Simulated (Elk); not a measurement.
**Turning relativity up and down in Ba (fcc type)**

```
Ba
1.0
     0.00000    2.99722    2.99722
     2.99722    0.00000    2.99722
     2.99722    2.99722    0.00000
Ba
1
Direct
  0.00000 0.00000 0.00000
```

The cell is a prototype at a set volume, not relaxed; it needn't be the stable phase.

Computed with Elk 11.2.3 (with local patches); functional LDA, scalar-relativistic. Settings: a Γ-centred 11×11×11 k mesh, Fermi–Dirac smearing of 0.082 eV, R·Kmax = 7.5, lmax = 8, sphere radii Ba 2.60 bohr, no spin polarisation. Methods: all-electron APW+lo with Dirac cores.

Spin–orbit coupling is left out of the bands (the Dirac cores keep it), which matters for the heavy atoms. Elk's basis wasn't converged run by run.

The speed of light is multiplied by the factor in the first column at a fixed cell: 100 is the non-relativistic limit, and factors under 1 make relativity stronger than in nature. Core levels are depths below the Fermi level (valence top where gapped); d and s states are counted within 12 eV under the Fermi level. The bcc partner has the same volume and radius and a 11×11×11 mesh; energies are extrapolated to zero smearing.

```tsv
c/c0	N(EF), interpolated DOS (states/eV/atom)	Ba 4s (eV)	Ba 4p splitting (eV)	filled s in the sphere (e)	E(fcc) − E(bcc) (meV/atom)	sphere electrons − Z, Ba
0.75	1.08	255.9	30.43	0.10	11.0	-2.704
0.8	1.19	250.5	25.98	0.09	12.2	?
1	1.46	237.8	15.48	0.08	14.5	-2.734
1.3	1.65	229.5	8.72	0.08	13.7	-2.750
100	1.92	218.8	0.00	0.07	6.8	-2.772
```

Q: Give the missing entry: row "0.8", column "sphere electrons − Z, Ba".

A: -2.713.

Q: How does the Ba 4p splitting scale with c?

A: From c/c0 = 0.75 to 1.3 it falls from 30.43 to 8.72 eV, a power of c^-2.27. First-order theory gives c^−2; the excess comes from higher orders in (Z/c)², which pull the p1/2 state in.

Run times: 9 timed runs behind this took 21 to 22 s of wall time each (median 22 s), on one thread of Intel Xeon Platinum 8259CL (Skylake/Cascade Lake). Launch command: `OMP_NUM_THREADS=1 elk`. The hosts were shared with other jobs, which can slow a run.
